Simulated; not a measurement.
A relaxed cell of Si is given with its symmetry left out. The cell was found from a structure generator's guess, not taken from experiment.

Computed with DFT PBE, scalar-relativistic, plane waves, PAW. Cutoff 420 eV, Γ-centred mesh, Gaussian smearing, no spin polarisation.

```xyz
2
Lattice="-2.4075 2.4075 1.3244 2.4075 -2.4075 1.3244 2.4075 2.4075 -1.3244" Properties=species:S:1:pos:R:3 pbc="T T T"
Si    2.4075    0.0000    0.6622
Si    0.0000    0.0000    1.3244
```

Energies count from the standard state of Si at the same level.

Question: What space group does it have?

Answer: I4_1/amd (No. 141), the beta-tin type. Conventional cell: a = 4.815 Å, c = 2.649 Å. Around Si lie 4 Si at 2.50 Å and 2 Si at 2.65 Å.

Question: How far does it lie from the standard state of Si?

Answer: +0.29 eV/atom. So it is a metastable form at best.

Question: Is it a metal?

Answer: Yes, bands cross the Fermi level on the 24×24×24 mesh.

The last run used a 24×24×24 mesh for its 2-atom cell and Gaussian smearing of 0.10 eV. The end has Imma (No. 74) at a tolerance of 0.01 Å; the cell shown is made exact in the group found at 0.05 Å. This cell was reached by moving the atoms of another relaxed cell at random and relaxing again, last within the group found; it had no such test of its own.

Wall times with 2 atoms in the input, where recorded: PBE single point, 1.2 s; PBE cell relaxation, 3 min. They ran on one thread of Arm Neoverse V2. The times give a sense of scale, and aren't a controlled comparison. The hosts were shared with other jobs. The program was a development build.
